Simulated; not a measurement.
All numbers below come from DFT PBE, scalar-relativistic, plane waves, PAW. All cells share a 420 eV cutoff and Γ-centred k meshes spaced at most about 0.3 Å⁻¹ (about 0.25 or finer for metals, 2π included). No spin polarisation.

Each guess is relaxed in cell and atoms at zero pressure, on a coarse mesh first where it starts far from rest and then on a converged one. The steps can't lower the symmetry of the start, but it can rise. Energies are static (0 K, no zero-point motion).

Two unrelaxed guesses for BPd4:

Guess 1.

```
B Pd
1.0
     4.61525    0.00000    0.00000
     0.00000    4.61525    0.00000
     0.00000    0.00000    3.82252
B Pd
1 4
Direct
  0.50000 0.50000 0.00000
  0.29501 0.00000 0.50000
  0.70499 0.00000 0.50000
  0.00000 0.29501 0.50000
  0.00000 0.70499 0.50000
```

Guess 2.

```
B Pd
1.0
     4.21491    0.00000    0.00000
     0.00000    4.21491    0.00000
     0.00000    0.00000    4.21491
B Pd
1 4
Direct
  0.50000 0.50000 0.50000
  0.21590 0.21590 0.21590
  0.78410 0.78410 0.21590
  0.78410 0.21590 0.78410
  0.21590 0.78410 0.78410
```

Question: Do they relax into the same structure? If not, which is lower?

Answer: No. Guess 2 ends lower, by 1.39 eV/atom. Guess 1: P4/mmm at 16.3 Å³/atom → P4/mmm at 18.9 Å³/atom; Guess 2: P-43m at 15.0 Å³/atom → P-43m at 14.8 Å³/atom. Counting Pd atoms around B (those within 1.25 times the shortest such distance or 1.15 times the sum of covalent radii; the shortest distance is added where it is long for a bond), the end of guess 1 has B 16 from 3.5 Å and the end of guess 2 has B 4. End of guess 1. Conventional cell: a = 6.084 Å, c = 2.558 Å. B has 2 B at 2.56 Å (long contacts); around Pd lie 5 Pd at 2.50–2.56 Å. End of guess 2. Conventional cell: a = 4.203 Å. B has 4 Pd at 1.93 Å; around Pd lie 1 B at 1.93 Å, 3 Pd at 2.78 Å and 6 Pd at 2.98 Å.

Ends held by symmetry can be saddle points. Neither end is the lowest form computed: that has space group P-6m2 (No. 187) and lies 100 meV/atom below the better end. Some candidate types were left out of the draw beforehand, so a known form may be missing.
